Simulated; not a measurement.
Input

```yaml
crystal:
  lattice:
    - [0.0, 1.7691019796, 1.7691019796]
    - [1.7691019796, 0.0, 1.7691019796]
    - [1.7691019796, 1.7691019796, 0.0]
  atoms:
    - { symbol: Co, position: [0.0, 0.0, 0.0] }
hamiltonian:
  xc: pbe
  pseudopotentials:
    kind: paw
    paw:
      Co: "pseudopotentials/Co.paw"
basis:
  ecutwfc: 420
  fft_grid_basis: typed
kpoints:
  mp_grid: { grid: [15, 15, 15], shift: [0, 0, 0] }
magnetization:
  spin_polarized: false
scf:
  occupations: { method: fermi_dirac, width: 0.1 }
relax:
  max_steps: 60
  f_tol: 0.01
  cell: {}
```

Output

```
Engine: dft, x86_64-unknown-linux-gnu
Pseudopotentials: kind: paw
Pseudopotential: Co, paw, valence charge 17, recommended cutoff 420 eV (normal) 
Functional definition: PBE
  parameter kappa = 0.804
  parameter beta = 0.06672455060314922
  exchange = pbe_x(kappa = kappa, mu = beta*pi^2/3)
  correlation = pbe_c(beta = beta)
Crystal: 1 atoms, lattice volume = 11.074 Å³
Basis set: ecut = 420 eV, 181 PW (Γ), exchange–correlation on 36×36×36 points (8 copies of the dense FFT grid, shifted against one another)
Bands: 13, of which v1, the nominal top of the filled ones, is band 9 counted from 1 (8 counted from 0)
Symmetry: 48 space group operations
Space group: Fm-3m (ITA 225), of the structure as read, at distance tolerance 2.2e-5 Å
k-points: 120 of 3375
Non-local potential: Co, projectors of the file, l = 0: 3, l = 1: 2, l = 2: 3, l = 3: 1
PAW form: soft (Blöchl's): semilocal exchange-correlation on the pseudo side does not see the compensation charge
PAW one-centre angular grid: Co, 590 points (default); XC on 64 Gauss nodes
Initial density: superposition of atomic densities (neutral atoms: chi_scale 0, normalization atom), corrected by the library's trained network
Initial wavefunctions: pseudopotential atomic-orbital guess
Functional: x = pbe(κ = 0.804, μ = 0.2195149727645171), c = pbe(β = 0.06672455060314922)
SCF iter   1: F=—  HF=-5125.955639 eV  |F-HF|=—  |Δ(HF+E_count)|=         —  Δρ=1.97e-3  dr2=6.65e-5  ethr=1.77e-3  ⟨swp⟩=5.1  Hψ=7766  notcnv=0
SCF iter   2: F=—  HF=-5125.955890 eV  |F-HF|=—  |Δ(HF+E_count)|=   2.51e-4  Δρ=9.38e-4  dr2=1.28e-5  ethr=3.91e-7  ⟨swp⟩=2.4  Hψ=3706  notcnv=0
SCF iter   3: F=—  HF=-5125.955916 eV  |F-HF|=—  |Δ(HF+E_count)|=   2.54e-5  Δρ=1.11e-4  dr2=5.24e-7  ethr=7.52e-8  ⟨swp⟩=2.0  Hψ=2041  notcnv=0
iter 4 did not close the SCF: its close was put off for the readings that it lacked (scf_convergence_deferred on its scf_iter line)
SCF iter   4: F=-5125.955916 eV  HF=-5125.955916 eV  |F-HF|=1.77e-8  |Δ(HF+E_count)|=   2.37e-7  Δρ=2.44e-5  dr2=1.29e-8  ethr=3.08e-9  ⟨swp⟩=2.3  Hψ=2246  notcnv=0
iter 5 did not close the SCF: its close was put off for the readings that it lacked (scf_convergence_deferred on its scf_iter line)
SCF iter   5: F=-5125.955916 eV  HF=-5125.955916 eV  |F-HF|=5.68e-10  |Δ(HF+E_count)|=   1.94e-8  Δρ=5.32e-6  dr2=1.08e-9  ethr=7.60e-11  ⟨swp⟩=2.4  Hψ=2652  notcnv=0
SCF iter   6: F=-5125.955916 eV  HF=-5125.955916 eV  |F-HF|=3.64e-12  |Δ(HF+E_count)|=  1.16e-10  Δρ=8.92e-7  dr2=1.72e-11  ethr=6.37e-12  ⟨swp⟩=1.9  Hψ=4574  notcnv=0
SCF 1 converged in 6 iterations: F = -5125.955916 eV  dr2 = 1.72e-11
...
relax step   5: F+E_penalty+E_count = -5125.99287556 eV  Δ(F+E_penalty+E_count) = -2.871e-6 eV  max|allowed force component| = 0.000e0 eV/Å  Δτ_max = 0.0000 Å  P = -0.000 GPa  Ω = 10.336 Å³  energy of the carried Pulay correction = +7.344e-4 eV  (6 SCF iters, dr2 threshold 8.41e-9 eV, accepted)
Initial wavefunctions: pseudopotential atomic-orbital guess (no wavefunctions were taken with the density)
iter 1 solved again at ethr=2.10e-8 eV; its pass at ethr=3.10e-3 eV (dr2=3.57e-6 eV) is discarded
SCF iter   1: F=—  HF=-5125.992279 eV  |F-HF|=—  |Δ(HF+E_count)|=         —  Δρ=4.57e-4  dr2=2.59e-6  ethr=2.10e-8  ⟨swp⟩=3.0  Hψ=12380  notcnv=0
SCF iter   2: F=—  HF=-5125.992282 eV  |F-HF|=—  |Δ(HF+E_count)|=   3.27e-6  Δρ=2.06e-4  dr2=4.67e-7  ethr=1.52e-8  ⟨swp⟩=1.0  Hψ=1560  notcnv=0
SCF iter   3: F=—  HF=-5125.992276 eV  |F-HF|=—  |Δ(HF+E_count)|=   6.42e-6  Δρ=2.30e-5  dr2=2.43e-8  ethr=2.75e-9  ⟨swp⟩=2.0  Hψ=1680  notcnv=0
SCF iter   4: F=—  HF=-5125.992276 eV  |F-HF|=—  |Δ(HF+E_count)|=   4.19e-9  Δρ=2.41e-6  dr2=1.82e-10  ethr=1.43e-10  ⟨swp⟩=2.4  Hψ=2587  notcnv=0
iter 5 did not close the SCF: its close was put off for the readings that it lacked (scf_convergence_deferred on its scf_iter line)
SCF iter   5: F=-5125.992276 eV  HF=-5125.992276 eV  |F-HF|=4.55e-12  |Δ(HF+E_count)|=  4.73e-11  Δρ=4.32e-7  dr2=6.81e-12  ethr=1.07e-12  ⟨swp⟩=1.1  Hψ=1616  notcnv=0
SCF iter   6: F=-5125.992276 eV  HF=-5125.992276 eV  |F-HF|=9.09e-13  |Δ(HF+E_count)|=  9.09e-13  Δρ=1.23e-8  dr2=4.80e-15  ethr=1.00e-12  ⟨swp⟩=4.0  Hψ=6208  notcnv=0
SCF 6 converged in 6 iterations: F = -5125.992276 eV  dr2 = 4.80e-15
relax step   6: F+E_penalty+E_count = -5125.99227595 eV  Δ(F+E_penalty+E_count) = +5.996e-4 eV  max|allowed force component| = 0.000e0 eV/Å  Δτ_max = 0.0000 Å  P = -0.030 GPa  Ω = 10.336 Å³  stress off target by 3.04e-2 GPa  SCF on the basis re-selected at this cell (its energy is not comparable with the rows above)  (6 SCF iters)
basis re-selected at this cell: Δ(F+E_penalty+E_count) = +5.996e-4 eV, ΔP = -0.030 GPa vs the last step (what re-selecting the basis moved, of the pressure what is left beyond the Pulay correction that the steps carried, after the strain that the cell walked since its last selection, with what the two solves' SCF thresholds leave and, on support functions, any second-order correction that the steps lacked; it is no measure of the basis error at this ecutwfc). This SCF's stress stands 3.04e-2 GPa from its target on what of the cell is left free (relax.cell.stress_tol is 5.00e-2 GPa) and its largest allowed force component is 0.00e0 eV/Å (relax.f_tol is 1.00e-2 eV/Å): within both
SCF converged after 6 iterations
Free energy (F): -5125.992276 eV
Harris-Foulkes:  -5125.992276 eV  (|F-HF|=9.09e-13)
Internal energy: -5125.918105 eV  (E = F + TS)
E sigma→0 (E₀):  -5125.955190 eV
Entropy (-TS):   -0.074171 eV (-74.171 meV/atom)
Fermi energy:    19.701221 eV
--- Per-component energies (eV) ---
  E_band       = -226.985898
  E_kinetic    = 455.566742
  E_local      = -2760.767721  (includes V_loc(G=0)·N_el)
  E_nonlocal   = 452.509716
  E_hartree    = 1159.541900
  E_xc         = -159.659945
  E_vxc        = -206.084080  (∫ρ·V_xc dr)
  E_paw        = -1514.158443  (= ΣΔE_a)
  E_vpaw       = -487.294419  (= ΣTr[D̂ρ^β])
  E_aug_tail   = 0.000067  (compensation charges beyond the density's cutoff)
  E_ewald      = -2758.950422
  E_smearing   = -0.074171  (= −TS)
  E_closure    = 0.000000  (closes the sum)
  Σ components = -5125.992276   (vs F -5125.992276, Δ=0.00e0)
--- Forces (eV/Å), atoms counted from 1 ---
  atom   1  Co    -0.00000000     0.00000000    -0.00000000
  max |Σ_I F_I| component: 9.04e-32 eV/Å
--- Stress (GPa, compression-positive) ---
       -0.030408      -0.000000      -0.000000
       -0.000000      -0.030408      -0.000000
       -0.000000      -0.000000      -0.030408
  P = ⅓ Tr σ = -0.0304 GPa (-0.304 kbar)
--- Relaxed structure (5 steps of the walk, 5 accepted, 1 SCFs on fresh bases) ---
  F+E_penalty+E_count = -5125.99227595 eV   max|allowed force component| = 0.000e0 eV/Å   (the final SCF, on the basis selected at the relaxed cell)
  cell:  # Å, volume = 10.3358 Å³
    - [5.366063672143168e-34, 1.728908582996309, 1.728908582996309]
    - [1.728908582996309, 2.261071339597418e-33, 1.728908582996309]
    - [1.728908582996309, 1.728908582996309, 9.123900546403668e-34]
  atoms:
    - { symbol: Co, position: [0.0, 0.0, 0.0] }
```

Launched by

```sh
dft run input.yaml --threads 1 --pin off --max-ram 3584MiB --backend cpu --events-out ev --progress --plain --runs-dir out
```

On 1 thread of Intel(R) Xeon(R) Platinum 8259CL CPU @ 2.50GHz (Skylake/Cascade Lake) (shared host) this took about 10 s of wall time and 10 s of CPU time.
